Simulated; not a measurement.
KI, a known structure type with other elements, at an estimated volume

```yaml
crystal:
  lattice:
    - [4.33326, 0.00000, 0.00000]
    - [0.00000, 4.33326, 0.00000]
    - [0.00000, 0.00000, 4.33326]
  atoms:
    - { symbol: I, position: [0.00000, 0.00000, 0.00000] }
    - { symbol: K, position: [0.50000, 0.50000, 0.50000] }
```

Level: Hartree-Fock, no spin polarisation; 420 eV; 6×6×6 Γ-centred mesh; fermi-dirac occupations (width 0.1 eV); the program, fixed geometry.

Task: Is the cell too large or too small?

Result: The pressure is 1.8 GPa (compression positive), so with the atoms held at these fractions the cell would first expand.

Task: Are the atoms at rest?

Result: The forces vanish by the symmetry of the sites.

Task: How is the charge shared?

Result: Bader charges in e: K +0.88, I -0.88. In the mean K gives up most and I takes most.

Task: Describe some of the short contacts.

Result: I–K at 3.75 Å: least valence density 0.04 e/Å³ and ELF 0.02 there, a closed-shell (ionic or weak) contact. I–I at 4.33 Å: least valence density 0.04 e/Å³ and ELF 0.04 there, so no covalent bond. K–K at 4.33 Å: least valence density 0.01 e/Å³ and ELF 0.00 there, so no covalent bond. These are pseudo-fields; inside the PAW spheres they differ from the all-electron ones.

Task: What is the character of the valence top and the conduction bottom?

Result: Within 0.7 eV of the edges, the states project mainly on I p (99 %) below the gap and on K s (72 %) and I s (15 %) above it.

Task: Is there a gap, and of what kind?

Result: The gap is 10.18 eV, indirect (the least direct gap found is 10.65 eV).

Origin: a known structure type with other elements, at an estimated volume, so it need not be a known compound. Caveats: no spin-orbit coupling, which can shift this gap by tenths of an eV; the exchange threshold is loose for a stress; the SCF threshold is loose for a stress.

Time and hardware: the run behind this (2 atoms in its input) took 3.4 min of wall time on 2 threads of Intel Xeon Platinum 8259CL (Skylake/Cascade Lake), with a peak memory of 2.7 GiB. Launch command: `dft run input.yaml --threads 2 --pin off --max-ram 5120MiB --backend cpu --events-out ev --progress --plain --runs-dir out`. The host was shared, and the program was a development build.
